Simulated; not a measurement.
## Sb started on a Ti site next to H started in the widest void in rutile TiO2, 73 atoms, charge +1

All numbers come from an electronic-structure code (PAW, plane waves, no spin–orbit coupling) at the single k point (¼, ¼, ¼) without its symmetry partners. The atoms were relaxed with PBEsol in a fixed cell; other functionals are single points on those atoms unless said otherwise. The valence top and gap of the host come from its small cell on a dense mesh, with the band extrema sought between the mesh points, lined up by the mean potential, PBEsol gap 1.87 eV, r²SCAN gap 2.24 eV. The charge correction uses an assumed dielectric constant of 100.

Relaxed structure:

```
Ti Sb O H
1.0
     9.18283    0.00000    0.00000
     0.00000    9.18283    0.00000
     0.00000    0.00000    8.81661
Ti Sb O H
23 1 48 1
Direct
  0.99838 0.99729 0.00042
  0.99915 0.99486 0.33596
  0.00182 0.00647 0.66779
  0.99979 0.50649 0.99787
  0.99853 0.50743 0.33711
  0.99906 0.48845 0.66751
  0.50807 0.98901 0.99420
  0.50853 0.99165 0.34157
  0.49301 0.00496 0.66785
  0.49669 0.50005 0.99193
  0.50155 0.50231 0.67574
  0.22724 0.25285 0.16688
  0.25017 0.24913 0.50351
  0.25589 0.25305 0.83665
  0.25109 0.75527 0.16830
  0.24743 0.75054 0.50336
  0.24363 0.75249 0.83235
  0.76289 0.25150 0.16731
  0.74850 0.24605 0.49957
  0.74882 0.24466 0.83638
  0.75081 0.74838 0.16442
  0.75692 0.75200 0.50523
  0.75257 0.74618 0.83309
  0.49908 0.49936 0.33385
  0.15294 0.15065 0.99958
  0.15322 0.15021 0.33400
  0.15323 0.15218 0.66861
  0.15201 0.65430 0.00127
  0.15345 0.65325 0.33399
  0.15327 0.65329 0.66714
  0.65607 0.14953 0.00191
  0.65529 0.15019 0.33379
  0.65217 0.15189 0.66746
  0.65292 0.65070 0.00167
  0.65453 0.65141 0.33400
  0.65392 0.65230 0.66735
  0.34287 0.35067 0.00156
  0.34207 0.34912 0.33403
  0.34712 0.34876 0.66681
  0.34798 0.85326 0.00270
  0.34854 0.85273 0.33250
  0.34604 0.85126 0.66778
  0.84755 0.35057 0.00025
  0.84602 0.35174 0.33514
  0.84837 0.34742 0.66779
  0.84662 0.84887 0.00005
  0.84645 0.84891 0.33429
  0.84811 0.84823 0.66908
  0.09323 0.40400 0.16765
  0.09650 0.40173 0.49945
  0.09753 0.40269 0.83531
  0.09625 0.90134 0.16742
  0.09734 0.90260 0.50104
  0.09704 0.90273 0.83436
  0.59128 0.39120 0.16411
  0.59750 0.39993 0.50453
  0.59803 0.39975 0.83463
  0.59657 0.90134 0.16779
  0.59896 0.90207 0.50323
  0.59824 0.90145 0.83142
  0.41527 0.11912 0.16649
  0.40361 0.09870 0.49926
  0.40463 0.09968 0.83599
  0.40173 0.60129 0.16412
  0.40214 0.60159 0.50373
  0.40056 0.60205 0.83427
  0.90497 0.09899 0.16797
  0.90382 0.09916 0.50056
  0.90295 0.09864 0.83436
  0.90278 0.60113 0.16748
  0.90375 0.59995 0.50224
  0.90294 0.59886 0.83309
  0.48246 0.20424 0.16362
```

Chemical potentials μ are those of reference phases of the elements at zero temperature by the same functional (the usual solids, diamond for C, grey Sn, and the molecules H2, N2, O2, F2, Cl2, Br2 and S8).

```csv
functional,E(defect) − E(host) − Σ nμ + q·E_VBM (eV),monopole (eV),alignment (eV),formation energy at E_F = VBM (eV),moment (μB),"wall time, shared host"
PBEsol,3.70,0.02,0.11,3.83,1.0,19 s on NVIDIA GB200 (relaxation)
```

(1) Estimate the formation energy and moment that r²SCAN gives on these atoms.

r²SCAN one-electron levels near the gap (the ten most localised at most), from the host's valence top, not corrected for the charge's images:

| level (eV) | spin | filling | atoms sharing it | element of the atom with most weight |
| --- | --- | --- | --- | --- |
| -0.16 | up | 1.00 | 48.5 | spread |
| -0.16 | down | 1.00 | 48.5 | spread |
| 2.46 | up | 0.93 | 11.6 | Ti |
| 2.52 | up | 0.06 | 21.3 | Ti |
| 2.53 | up | 0.01 | 19.0 | Ti |

The charge may sit partly in a band of the host, at the cell's one k point and not at the band edge; then the formation energy is too high and the charge correction doesn't apply as it stands.

All elements are taken at their own reference at once; growth conditions shift these energies, within the limits that competing phases set.

One k point and a cell of this size can leave errors of several tenths of an eV in such numbers.

Results:

(1) 4.16 eV at E_F = VBM (4.03 eV before the monopole term 0.02 eV and the alignment 0.11 eV), moment 1.0 μB.
